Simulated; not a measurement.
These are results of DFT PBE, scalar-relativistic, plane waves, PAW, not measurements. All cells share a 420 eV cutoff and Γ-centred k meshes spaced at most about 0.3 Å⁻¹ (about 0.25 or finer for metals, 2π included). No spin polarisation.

Each guess is relaxed in cell and atoms at zero pressure, on a coarse mesh first where it starts far from rest and then on a converged one. The steps can't lower the symmetry of the start, but it can rise. Energies are static (0 K, no zero-point motion).

Two unrelaxed guesses for ZnSi3N:

A.

```xyz
5
Lattice="2.7437 1.5840 2.2653 -2.7437 1.5840 2.2653 0.0000 -3.1681 2.2653" Properties=species:S:1:pos:R:3 pbc="T T T"
Zn    0.0000    0.0000    0.3087
Si   -1.3965   -0.8063    2.8969
Si    0.0000    1.6126    2.8969
Si    1.3965   -0.8063    2.8969
N     0.0000    0.0000    3.7433
```

B.

```xyz
5
Lattice="3.4241 0.0000 0.0000 0.0000 3.4336 0.0000 0.0000 0.0000 5.7188" Properties=species:S:1:pos:R:3 pbc="T T T"
Zn    0.0000    0.0000    2.8594
Si    0.0000    0.0000    1.3762
Si    0.0000    0.0000    4.3425
Si    0.0000    0.0000    0.0000
N     0.0000    1.7168    2.8594
```

Question: Do they relax into the same structure? If not, which is lower?

Answer: No. A ends lower, by 0.90 eV/atom. A: R3m at 11.8 Å³/atom → R3m at 14.5 Å³/atom; B: Pmmm at 13.4 Å³/atom → Pmmm at 18.4 Å³/atom. Counting Si or Zn atoms around N (for each partner element, those within 1.25 times its shortest distance or 1.15 times the sum of covalent radii, where it is the nearest in units of that sum or under 1.3), the end of A has N 4 and the end of B has N 2. The end of B holds Si–Si chains (shortest 2.36 Å); in the end of A the shortest Si–Si distance is 2.72 Å, near bonding range too. End of A. Conventional cell: a = 6.672 Å, c = 5.647 Å. Zn is surrounded by 1 N at 1.96 Å and 3 Si at 2.47 Å; Si is surrounded by 1 N at 1.81 Å and 1 Zn at 2.47 Å; N has 3 Si at 1.81 Å and 1 Zn at 1.96 Å. End of B. Conventional cell: a = 2.531 Å, b = 3.479 Å, c = 10.475 Å. Zn is surrounded by 2 N at 1.74 Å, 2 Zn at 2.53 Å and 2 Si at 2.87 Å; around Si on a site of symmetry mm2 lie 1 Si at 2.36 Å, 2 Si at 2.53 Å and 1 Zn at 2.87 Å; around N lie 2 Zn at 1.74 Å; 1 more site not described.

Ends held by symmetry can be saddle points. Even the lowest of the cells shown lies +0.20 eV/atom against the elements. Some candidate types were left out of the draw beforehand, so a known form may be missing.
